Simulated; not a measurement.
Zincblende LaP at its r2SCAN geometry, run at 4 levels of theory. These are computed values for a non-magnetic cell that may be hypothetical; none is a measurement.

The PBE+SOC input:
```yaml
crystal:
  lattice:
    - [0.0, 3.316408936, 3.316408936]
    - [3.316408936, 0.0, 3.316408936]
    - [3.316408936, 3.316408936, 0.0]
  atoms:
    - { symbol: La, position: [0.0, 0.0, 0.0] }
    - { symbol: P, position: [0.25, 0.25, 0.25] }
kpoints:
  mp_grid: { grid: [6, 6, 6] }
  band_path:
    path:
      - [0.0, 0.0, 0.0]
      - [-0.5, -0.5, 0.0]
      - [-0.375, -0.375, 0.25]
      - [-0.375, 0.0, 0.375]
      - [0.0, 0.0, 0.5]
      - [-0.5, -0.25, 0.25]
      - [0.25, -0.5, -0.25]
      - [-0.010417, 0.380208, -0.390625]
    npoints: 1
hamiltonian:
  xc: pbe
scf:
  occupations: { method: fixed }
  n_extra_bands: 8
magnetization:
  noncollinear: true
  spin_orbit: true
output:
  forces: true
  stress: true
  eigenvalues: true
```

Main results, then, where recorded, the levels near the gap in eV from the Fermi energy (columns number the bands from 0), one row a point of the path (Γ, X, U, K, L, W, W, (-0.010, 0.380, -0.391)):
```
Crystal: 2 atoms, lattice volume = 72.951 Å³
Symmetry: 24 space group operations + 24 with time reversal
Magnetic group: BNS 216.75 (UNI 1577)
```
```
Basis set: ecut = 420 eV, 1411 PW (Γ)
k-points: 16 of 216 (time reversal used)
SCF 1 converged in 7 iterations: F = -7013.359764 eV  dr2 = 1.88e-8
Free energy (F): -7013.359764 eV
Fermi energy:    5.657780 eV
--- Stress (GPa, compression-positive) ---
       -0.195071       0.000000       0.000000
        0.000000      -0.195071       0.000000
        0.000000       0.000000      -0.195071
  P = ⅓ Tr σ = -0.1951 GPa (-1.951 kbar)
```
```tsv
band_8	band_9	band_10	band_11	band_12	band_13	band_14	band_15	band_16	band_17	band_18	band_19	band_20	band_21
-8.419	-8.419	-1.274	-1.274	-1.254	-1.254	-1.254	-1.254	1.710	1.710	2.674	2.674	2.674	2.674
-7.668	-7.668	-1.925	-1.925	-0.108	-0.108	0.000	0.000	1.587	1.587	2.483	2.483	2.623	2.623
-7.744	-7.608	-1.525	-1.522	-0.484	-0.359	-0.311	-0.289	1.484	1.494	2.532	2.535	2.617	2.617
-7.744	-7.608	-1.525	-1.522	-0.484	-0.359	-0.311	-0.289	1.484	1.494	2.532	2.535	2.617	2.617
-7.862	-7.862	-1.136	-1.136	-0.877	-0.877	-0.861	-0.861	2.385	2.385	2.537	2.537	2.574	2.574
-7.737	-7.576	-1.170	-1.166	-1.015	-0.996	-0.094	0.005	1.445	1.522	2.445	2.479	2.603	2.644
-7.737	-7.576	-1.170	-1.166	-1.015	-0.996	-0.094	0.005	1.445	1.522	2.445	2.479	2.603	2.644
-7.737	-7.607	-1.579	-1.576	-0.433	-0.321	-0.268	-0.242	1.481	1.487	2.525	2.534	2.612	2.621
```

PBE+SOC gives a direct gap of 1.44 eV at W.

Task: In the first input these blocks are replaced (the band path and keys that only write files left aside):
```yaml
hamiltonian:
  xc: r2scan
scf:
  occupations: { method: fixed }
  n_extra_bands: 4
```
(magnetization left out)
What comes out?

Result:
```
Basis set: ecut = 500 eV, 1837 PW (Γ)
k-points: 16 of 216 (time reversal used)
SCF 1 converged in 6 iterations: F = -7026.503398 eV  dr2 = 4.05e-8
Free energy (F): -7026.503398 eV
Fermi energy:    5.483091 eV
--- Stress (GPa, compression-positive) ---
       -0.000467       0.000000       0.000000
        0.000000      -0.000467       0.000000
        0.000000       0.000000      -0.000467
  P = ⅓ Tr σ = -0.0005 GPa (-0.005 kbar)
```
```tsv
band_4	band_5	band_6	band_7	band_8	band_9	band_10
-8.740	-1.269	-1.269	-1.269	2.147	3.314	3.314
-7.962	-1.902	-0.007	-0.007	1.850	2.997	3.238
-7.970	-1.493	-0.356	-0.274	1.757	3.091	3.117
-7.970	-1.493	-0.356	-0.274	1.757	3.091	3.117
-8.163	-1.087	-0.853	-0.853	2.845	3.124	3.130
-7.950	-1.138	-0.952	0.002	1.739	2.898	3.200
-7.950	-1.138	-0.952	0.002	1.739	2.898	3.200
-7.966	-1.548	-0.310	-0.229	1.750	3.069	3.139
```
r2SCAN gives a direct gap of 1.74 eV at W. The mean stress is close to zero (0.00 GPa).

HSE06. Against the first input these blocks differ (the band path and keys that only write files left aside):
```yaml
kpoints:
  mp_grid: { grid: [4, 4, 4] }
hamiltonian:
  xc: hse06
scf:
  occupations: { method: fixed }
  n_extra_bands: 4
```
(magnetization left out)

```
Basis set: ecut = 420 eV, 1411 PW (Γ)
k-points: 8 of 64 (time reversal used)
SCF 1 stopped early in 3 iterations: F = -7008.042864 eV  dr2 = 1.45e-4
Exchange kernel: α = 0.2500, screened, ω = 0.2079 Å⁻¹, Wigner–Seitz truncation, v(0) = 1041.4664 eV·Å³, q-mesh 4×4×4
SCF 2 stopped early in 7 iterations: F = -7013.233678 eV  dr2 = 1.25e-6
hybrid outer 1: dexx = +1.566e-2 eV, tail = 3.34e-5 eV
SCF 3 converged in 4 iterations: F = -7013.233285 eV  dr2 = 2.71e-9
hybrid outer 2: dexx = +8.810e-7 eV, tail = 1.90e-8 eV, Δε = 3.36e-3 eV
Free energy (F): -7013.233285 eV
Fermi energy:    5.222270 eV
--- Stress (GPa, compression-positive) ---
       -0.305033       0.000000       0.000000
        0.000000      -0.305033       0.000000
        0.000000       0.000000      -0.305033
  P = ⅓ Tr σ = -0.3050 GPa (-3.050 kbar)
```
```tsv
band_4	band_5	band_6	band_7	band_8	band_9	band_10
-9.359	-1.362	-1.362	-1.362	2.718	3.885	3.885
-8.502	-2.070	-0.020	-0.020	2.239	3.966	4.802
-8.513	-1.627	-0.407	-0.299	2.150	4.022	4.055
-8.513	-1.627	-0.407	-0.299	2.150	4.022	4.055
-8.723	-1.230	-0.910	-0.910	3.772	4.245	4.245
-8.492	-1.256	-1.028	0.000	2.107	3.470	4.788
-8.492	-1.256	-1.028	0.000	2.107	3.470	4.788
-8.508	-1.687	-0.355	-0.253	2.139	3.964	4.145
```

With HSE06 the gap is 2.11 eV and direct, at W. The mean stress, -0.3 GPa, is small, and the program warns that its thresholds are loose for a hybrid's stress.

Task: In the first input these blocks are replaced (the band path and keys that only write files left aside):
```yaml
kpoints:
  mp_grid: { grid: [4, 4, 4] }
hamiltonian:
  xc: hse06
output:
  eigenvalues: true
```
What comes out?

Result:
```
Basis set: ecut = 420 eV, 1411 PW (Γ)
k-points: 8 of 64 (time reversal used)
SCF 1 stopped early in 5 iterations: F = -7013.362858 eV  dr2 = 4.46e-5
Exchange kernel: α = 0.2500, screened, ω = 0.2079 Å⁻¹, Wigner–Seitz truncation, v(0) = 1041.4664 eV·Å³, q-mesh 4×4×4
SCF 2 stopped early in 6 iterations: F = -7011.692290 eV  dr2 = 3.91e-6
hybrid outer 1: dexx = +1.535e-2 eV, tail = 3.81e-5 eV
SCF 3 converged in 4 iterations: F = -7011.691905 eV  dr2 = 4.06e-8
hybrid outer 2: dexx = +1.053e-6 eV, tail = 1.00e-7 eV, Δε = 3.05e-3 eV
Free energy (F): -7011.691905 eV
Fermi energy:    5.283928 eV
```
```tsv
band_8	band_9	band_10	band_11	band_12	band_13	band_14	band_15	band_16	band_17	band_18	band_19	band_20	band_21
-9.421	-9.421	-1.444	-1.444	-1.415	-1.415	-1.415	-1.415	2.658	2.658	3.827	3.827	3.827	3.827
-8.559	-8.559	-2.132	-2.132	-0.144	-0.144	-0.030	-0.030	2.180	2.180	3.908	3.908	4.711	4.711
-8.646	-8.493	-1.692	-1.688	-0.557	-0.410	-0.365	-0.339	2.080	2.096	3.940	3.962	3.977	4.055
-8.646	-8.493	-1.692	-1.688	-0.557	-0.410	-0.365	-0.339	2.080	2.096	3.940	3.962	3.977	4.055
-8.781	-8.781	-1.300	-1.300	-0.983	-0.983	-0.956	-0.956	3.708	3.708	4.170	4.170	4.212	4.212
-8.638	-8.458	-1.327	-1.318	-1.106	-1.075	-0.128	0.000	2.010	2.081	3.362	3.466	4.681	4.734
-8.638	-8.458	-1.327	-1.318	-1.106	-1.075	-0.128	0.000	2.010	2.081	3.362	3.466	4.681	4.734
-8.638	-8.492	-1.752	-1.747	-0.501	-0.368	-0.319	-0.286	2.072	2.083	3.885	3.922	4.058	4.133
```
With HSE06+SOC the gap is 2.01 eV and direct, at W.

Small level splittings and stresses of the hybrids carry the error of their coarser meshes.

Totals of different functionals, or with and without spin-orbit coupling, can't be compared.

Only the levels marked +SOC include spin-orbit coupling.

Time and hardware: 7 timed runs behind this (inputs of 2 atoms) took 2 s to 2.8 min of wall time each (median 6.3 s), on 2 threads of Arm Neoverse V2. Among them: PBE band structure, 2 s; r2SCAN single point, 2.9 s; PBE relaxation, 5.4 s; r2SCAN relaxation, 8 s; HSE06 single point, 33 s. Launch command: `dft run input.yaml --threads 2 --pin off --max-ram 2211MiB --backend cpu --events-out ev --progress --plain --runs-dir out`. This isn't a like-for-like benchmark. The hosts were shared with other jobs. The program was a development build.
